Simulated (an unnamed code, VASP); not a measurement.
## One calculation of Li2S, two programs

```
Li S
1.0
     5.85774    3.38197    3.81313
    -5.85774    3.38197    3.81313
     0.00000   -6.76394    3.81313
Li S
6 3
Cartesian
  3.6899 -0.3729 3.8131
  0.9030 1.5640 5.7197
  0.9030 -1.5640 5.7197
  -2.1679 -3.0091 3.8131
  -1.5220 3.3820 3.8131
  -1.8060 0.0000 5.7197
  2.5425 0.0000 5.7197
  -1.2712 2.2018 5.7197
  -1.2712 -2.2018 5.7197
```

Alike in both runs: functional PBE; k mesh 3 × 3 × 3; occupations gaussian, width 0.1 eV; no spin polarisation.

The unnamed code relaxed the structure, and its values are those at the end. VASP's run is a single point on that final structure, the one shown.

|  | VASP | unnamed code |
| --- | --- | --- |
| version | VASP 6.6.1 | unnamed code |
| potentials or method | VASP PAW PBE potentials, release 64 (Li_sv, S) | scalar-relativistic, plane waves, PAW |
| plane-wave cutoff (eV) | 520 | 420 |
| valence electrons in the cell | 36 | 36 |

```tsv
	VASP	unnamed code	unnamed code less VASP
gap on the k mesh at the Fermi level (eV)	3.36	3.36	-0.002
least direct gap on the mesh (eV)	3.36	3.36	-0.002
rms of the force components (eV/Å)	0.004	0.005	+0.0012
```

Caveats: an odd mesh through Γ misses points on the zone boundary, where band edges often lie. As with any semilocal functional, this PBE gap is likely too small.

Run times:

- unnamed code: 43 s of wall time on 1 thread of an Arm Neoverse V1, started by `dft run input.yaml --threads 1 --pin off --max-ram 2560MiB --backend cpu --events-out ev --progress --plain --runs-dir out`.

Each run was timed once on a host shared with other jobs, which can slow it. The unnamed code's time covers its whole relaxation, of 5 steps. The unnamed code was a development build. These times show the scale of the cost.
